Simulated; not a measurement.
## A relaxed cell of V₄Ru against its rivals

Atoms and cell were relaxed at zero pressure (-14.2 % in volume from the start). The relaxed cell:

```xyz
10
Lattice="-3.6569 3.6569 2.8152 3.6569 -3.6569 2.8152 3.6569 3.6569 -2.8152" Properties=species:S:1:pos:R:3 pbc="T T T"
V     3.6569   -1.4782    1.9844
V     1.4782    0.0000    3.3920
V     3.6569    1.4782    1.9844
V     2.1787    3.6569    0.5767
V     0.0000    1.4782    2.2385
V     5.1350    0.0000    0.8309
V     3.6569    2.1787   -0.5767
V     2.1787    0.0000    0.8309
Ru    0.0000    0.0000    0.0000
Ru    0.0000    3.6569    1.4076
```

Space group I4_1/amd (No. 141); conventional cell a = 7.314 Å, b = 7.314 Å, c = 5.630 Å, α = 90.00°, β = 90.00°, γ = 90.00°.

Method: r2SCAN, PAW datasets, plane waves to 500 eV, 6×6×6 Γ-centred mesh, fermi-dirac occupations of width 0.050 eV. Spin: none; no U, no spin-orbit coupling.

Task: Where does it lie against the elements?

Result: 0.425 eV an atom at 0 K against the elements' lowest computed crystals and the free molecules of gases, with no empirical correction.

Task: Is it stable against splitting into other phases?

Result: Among the phases that we computed and relaxed alike, the lowest mixture with other formulas is 20 % V + 80 % V$_{3}$Ru (shares of atoms). The cell lies 684 meV an atom above it, so it would gain by splitting into them.

The start was: a known structure type with other elements put in, at an estimated volume. An invented cell need not be a known compound.

Caveats: differences under 20 meV an atom lie within the error of meshes and cutoff; no moments were allowed, so a magnetic state may lie lower; the relaxation keeps the start's symmetry, so a distorted cell may lie lower.

Timing: the run behind this (10 atoms in its input) took 2.4 min of wall time on 2 threads of AMD EPYC 9R45 (Zen 5), with a peak memory of 1.3 GiB. Command: `dft run input.yaml --threads 2 --pin off --max-ram 2560MiB --backend cpu --events-out ev --progress --plain --runs-dir out`. The host was shared, and the program was a development build.
